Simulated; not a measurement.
This guess for TeAs2 is about to be relaxed.

```xyz
6
Lattice="3.0042 -4.7619 0.0000 3.0042 4.7619 0.0000 0.0000 0.0000 5.7591" Properties=species:S:1:pos:R:3 pbc="T T T"
Te    3.0042    0.0000    0.0000
Te    3.0042    0.0000    2.8796
As    1.3048   -0.7798    1.4398
As    4.7037    0.7798    4.3193
As    4.7037   -0.7798    1.4398
As    1.3048    0.7798    4.3193
```

Computed with DFT PBE, scalar-relativistic, plane waves, PAW. Cutoff 420 eV, Gaussian smearing, Γ-centred meshes. Cell and atoms relax first on a coarse mesh and then on a finer one. In between, the cell is made exact in the group found at 0.06 Å. In metals the finer mesh still leaves noise of several meV/atom or more. The steps can't lower the symmetry of their start. No spin polarisation.

A guess keeps its type if space group and coordination stay and the shape of the cell changes little (axis ratios within about 15 %, angles within 6°); the volume may change.

**Question.** Does this structure survive the relaxation?

**Answer.** It doesn't keep its type. The symmetry stays Cmcm (No. 63). The volume per atom grows by 1.7 %, from 27.5 to 27.9 Å³. The shortest distance goes from 2.36 Å (Te–As) to 2.39 Å (As–As). Counting neighbours within 15 % of an atom's shortest distance, the start has As 3, Te 4 and the end As 1, Te 8. In detail, at the end Te has 8 As at 3.02–3.15 Å; around As lie 1 As at 2.39 Å, 4 Te at 3.02–3.15 Å and 1 As at 3.12 Å.

Space group Cmcm (No. 63). a = 5.508 Å, b = 7.799 Å, c = 7.805 Å, α = 90.00°, β = 90.00°, γ = 90.00°
```csv
atom,site,symmetry,x,y,z
Te,4b,2/m..,0.5000,0.0000,0.0000
As,8g,..m,0.7166,0.2533,0.2500
```

Energies over the elements count from the elements' standard structures at the same level, with no fitted energy shifts.

**Question.** At what energy does it end?

**Answer.** +0.35 eV/atom. The separate elements lie lower, so it is unstable against them.

The last run used an 8×8×6 mesh (in the run's order of axes) for its 6-atom cell and Gaussian smearing of 0.10 eV. Spin–orbit coupling, which can matter for Te, is left out. The reference forms of As and Te are held partly by dispersion forces, which this level lacks. Symmetry constrained the relaxation, so the result can be a saddle point. Another cell of TeAs2 relaxed alike, in Pmna, lies 198 meV/atom lower, so this cell isn't the stable form at this level.

Wall-clock times with 6 atoms in the input, where recorded: PBE single point, 10 s; PBE cell relaxation (3 runs), 3.1 to 7.4 min each. They ran on one thread of AMD EPYC 7R43 (Zen 3). Launch command: `dft run input.yaml --threads 1 --pin off --max-ram 2560MiB --backend cpu --events-out ev --progress --plain --runs-dir out`. Each time covers all that its run computed. The hosts were shared, so the times are rough. The program was a development build.
